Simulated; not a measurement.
An input:

```yaml
crystal:
  lattice:
    - [14.0, 0.0, 0.0]
    - [0.0, 14.4, 0.0]
    - [0.0, 0.0, 14.8]
  atoms:
    - { symbol: Mn, position: [0.5, 0.5, 0.5], spin: 7.0 }
  symmetry: { detect: false, time_reversal: true }
hamiltonian:
  xc: lda
  pseudopotentials:
    kind: paw
    paw:
      Mn: "pseudopotentials/Mn.paw"
basis:
  ecutwfc: 420
  fft_grid_basis: typed
kpoints:
  mp_grid: { grid: [1, 1, 1], shift: [0, 0, 0] }
magnetization:
  spin_polarized: true
scf:
  occupations: { method: fermi_dirac, width: 0.01 }
output:
  write_density: true
  write_potential: true
  elf: true
  volumetric_format: npy
```

Output

```
Warning: the record states the generating functional pbe (its physics header spells it `PBE`), which answers neither for hamiltonian.xc's functional nor for the lda family's — results may be inconsistent (PPs are generated against a specific XC)
Warning: where an SCF of this run starts from atoms to list the orders of its open shells, Mn (site 0, from 0) starts with 5.00 μB on its 3d shell, in the place of the 7.00 μB that the deck gives it: its open shells can hold no more by Hund's first rule. To start from spheres of the given moment, type scf.initial_density.shell_occupations: []
Engine: dft, aarch64-unknown-linux-gnu
Pseudopotentials: kind: paw
Pseudopotential: Mn, paw, valence charge 15, recommended cutoff 420 eV (normal) 
Functional definition: SPW92
  exchange = slater_x
  correlation = pw_c
Crystal: 1 atoms, lattice volume = 2983.680 Å³
Basis set: ecut = 420 eV, 58327 PW (Γ)
Bands: 15, of which v1, the nominal top of the filled ones, is band 8 counted from 1 (7 counted from 0)
Symmetry: 1 space group operations
k-points: 1
Non-local potential: Mn, projectors of the file, l = 0: 3, l = 1: 2, l = 2: 3, l = 3: 1
PAW form: soft (Blöchl's): semilocal exchange-correlation on the pseudo side does not see the compensation charge
PAW frozen core: Mn, regenerated for the run's functional, and the local potential with it (the file was generated under x = pbe(κ = 0.804, μ = 0.2195149727645171), c = pbe(β = 0.06672455060314922))
PAW one-centre angular grid: Mn, 590 points (default); XC on 64 Gauss nodes
Initial density: superposition of atomic densities (neutral atoms: chi_scale 0, normalization atom)
Starting moments: Σ|m| = 7 μB on 1 of 1 site
Initial wavefunctions: pseudopotential atomic-orbital guess
Functional: x = slater, c = lda
iter 1 solved again at ethr=6.51e-4 eV; its pass at ethr=3.10e-3 eV (dr2=9.77e-2 eV) is discarded
SCF iter   1: F=—  HF=-3836.016673 eV  |F-HF|=—  |Δ(HF+E_count)|=         —  Δρ=2.33e-3 (↑2.33e-3 ↓4.24e-4)  dr2=9.96e-2  dr2_m=5.06e-2  M=5.000 μB ∫|m|=5.077 μB  β_m=0.30  ethr=6.51e-4  ⟨swp⟩=1.0  Hψ=277  notcnv=0
Mixer restart at iter 1: flushing history
spin=Collinear: Resta preconditioning applied to the charge; magnetization (m = ρ↑ − ρ↓) channel mixes plain (no charge-response kernel on spin).
SCF iter   2: F=—  HF=-3835.968278 eV  |F-HF|=—  |Δ(HF+E_count)|=   4.84e-2  Δρ=8.02e-4 (↑8.02e-4 ↓5.15e-4)  dr2=5.50e-3  dr2_m=1.14e-2  M=5.000 μB ∫|m|=5.079 μB  β_m=0.37  ethr=6.51e-4  ⟨swp⟩=3.5  Hψ=62  notcnv=0
SCF iter   3: F=—  HF=-3835.968043 eV  |F-HF|=—  |Δ(HF+E_count)|=   2.36e-4  Δρ=2.92e-4 (↑2.80e-4 ↓2.92e-4)  dr2=3.40e-4  dr2_m=2.11e-3  M=5.000 μB ∫|m|=5.081 μB  β_m=0.56  ethr=3.66e-5  ⟨swp⟩=3.5  Hψ=77  notcnv=0  defer=1
SCF iter   4: F=—  HF=-3835.969088 eV  |F-HF|=—  |Δ(HF+E_count)|=   1.05e-3  Δρ=1.41e-5 (↑8.29e-6 ↓1.41e-5)  dr2=1.86e-5  dr2_m=1.05e-6  M=5.000 μB ∫|m|=5.085 μB  β_m=0.69  ethr=2.27e-6  ⟨swp⟩=3.0  Hψ=65  notcnv=0  defer=1
SCF iter   5: F=—  HF=-3835.969084 eV  |F-HF|=—  |Δ(HF+E_count)|=   4.38e-6  Δρ=1.65e-6 (↑1.28e-6 ↓1.65e-6)  dr2=6.13e-8  dr2_m=1.83e-8  M=5.000 μB ∫|m|=5.085 μB  β_m=0.74  ethr=1.24e-7  ⟨swp⟩=2.0  Hψ=37  notcnv=0  defer=1
SCF iter   6: F=—  HF=-3835.969084 eV  |F-HF|=—  |Δ(HF+E_count)|=   3.81e-8  Δρ=4.26e-7 (↑4.26e-7 ↓2.89e-7)  dr2=2.08e-9  dr2_m=3.30e-9  M=5.000 μB ∫|m|=5.085 μB  β_m=0.84  ethr=4.09e-10  ⟨swp⟩=2.0  Hψ=44  notcnv=0  defer=1
iter 7 did not close the SCF: its close was put off for the exchange–correlation potential of the local minority spin (scf_convergence_deferred on its scf_iter line)
SCF iter   7: F=-3835.969084 eV  HF=-3835.969084 eV  |F-HF|=1.90e-9  |Δ(HF+E_count)|=   2.87e-9  Δρ=1.42e-7 (↑1.42e-7 ↓9.96e-8)  dr2=2.76e-9  dr2_m=1.21e-10  M=5.000 μB ∫|m|=5.085 μB  β_m=0.70  ethr=1.39e-11  ⟨swp⟩=8.5  Hψ=118  notcnv=0
SCF iter   8: F=-3835.969084 eV  HF=-3835.969084 eV  |F-HF|=3.55e-11  |Δ(HF+E_count)|=   3.55e-8  Δρ=3.40e-8 (↑1.71e-8 ↓3.40e-8)  dr2=5.05e-11  dr2_m=7.87e-12  M=5.000 μB ∫|m|=5.085 μB  ethr=1.39e-11  ⟨swp⟩=2.0  Hψ=88  notcnv=0
SCF 1 converged in 8 iterations: F = -3835.969084 eV  dr2 = 5.05e-11
iteration 8: the least curvature of the free energy that was read at this close is 0.486 (0.716 in the run's own bands): not negative
WARN: The output density's exchange-correlation potential varies sharply where the density is thin. Do not read a vacuum level from v_tot or v_xc, or from such a field of the output density. On a cell that repeats whose density bears no net charge and no dipole along the vacuum's axis use v_es (v_loc + v_h of the components); under efield.dipole_correction with no amplitude use v_es + v_field, which holds any external_charges[].barrier, or the levels of the report's work_function block, which leave it out; under a non-zero efield.amplitude the vacuum is tilted and has no level; on a cell that repeats and bears such a dipole with no correction it is tilted too, and efield.dipole_correction with no amplitude gives each side of its ramp a level where efield: is served; in a cell that repeats whose density bears a net charge (total_charge, or a fill off its count) it is curved and has none; of a slab under crystal.periodic whose density bears no net charge use v_es, which has a level on each side, short of where the two are joined; of another it falls or rises all the way out and has none; of a slab beside external_charges read slab_vacuum_level instead, which it has where they leave it neutral. The grid or the basis barely resolves most such structure, and the values can differ between equally converged runs; as a rule a tighter scf.convergence.dr2_threshold does not remove it. Where the density itself ripples (under the LDA too) a higher basis.ecutwfc lessens it. The files hold the spikes' plane waves up to the density's cutoff. Files: v_tot_of_output_density and the like, and their columns of v_z.tsv (output.write_potential); v_xc_of_output_density and the like, and their columns of v_comp_z.tsv (output.write_potential_components). Measured: with its Gaussian average of σ = 0.25 Å subtracted twice, the exchange-correlation potential is over 0.1 eV at 72 of the grid points where the equally averaged density (valence and model cores) is under 1e-3 e/Å³, and 0.161 eV at the most among them, at an averaged density of 2.7e-6 e/Å³. The input density's (outcome.potential() and, of a run that writes arrays, v_tot and v_xc) is over 0.1 eV, so measured, at 72 points of its own thin density, 0.161 eV at the most. See output.write_potential in the manual, Limitations
SCF converged after 8 iterations
Magnetization: 5.0000 μB (10.0000 up, 5.0000 down)
Absolute magnetization: 5.0852 μB (∫|ρ↑−ρ↓|, with the PAW one-centre terms)
Spin contamination: 0.0114 ħ² per cell (⟨S²⟩ above its minimum at these occupations)
Per-site moments (μB) at R_I (Å): [(5.000046364342185, 5.775)]
Free energy (F): -3835.969084 eV
Harris-Foulkes:  -3835.969084 eV  (|F-HF|=3.55e-11)
Internal energy: -3835.969084 eV  (E = F + TS)
E sigma→0 (E₀):  -3835.969084 eV
Fermi energy:    -4.291438 eV
--- Per-component energies (eV) ---
  E_band       = -539.875819
  E_kinetic    = 288.388779
  E_local      = -4777.212699  (includes V_loc(G=0)·N_el)
  E_nonlocal   = 257.624103
  E_hartree    = 2065.044442
  E_xc         = -104.342635
  E_vxc        = -134.159436  (∫ρ·V_xc dr)
  E_paw        = -1246.835213  (= ΣΔE_a)
  E_vpaw       = -304.605938  (= ΣTr[D̂ρ^β])
  E_aug_tail   = -0.000010  (compensation charges beyond the density's cutoff)
  E_ewald      = -319.019804
  E_core_change = 0.383953  (= ΣΔE_core)
  E_smearing   = -0.000000  (= −TS)
  E_closure    = 0.000000  (closes the sum)
  Σ components = -3835.969084   (vs F -3835.969084, Δ=0.00e0)
--- Band table (eV) ---
  k-point 0 ↑: bands = ["-86.7308", "-55.7890", "-55.7890", "-55.7890", "-8.1988", "-8.1988", "-8.1988", "-8.1988", "-8.1988", "-5.5782", "-1.5459", "-1.5455", "-1.5450", "-0.0975", "0.5931"]
  k-point 0 ↓: bands = ["-81.7853", "-50.9616", "-50.9616", "-50.9616", "-4.5359", "-4.0309", "-4.0309", "-4.0309", "-4.0309", "-4.0309", "-1.1397", "-1.1388", "-1.1376", "-0.0600", "0.5976"]
```

Command:

```sh
dft run input.yaml --threads 4 --pin off --max-ram 8192MiB --backend cpu --events-out ev --progress --plain --runs-dir out
```

On 4 threads of Arm Neoverse V2 (shared host) this took about 15 s of wall time and 55 s of CPU time, with 1.4 GiB at the peak.
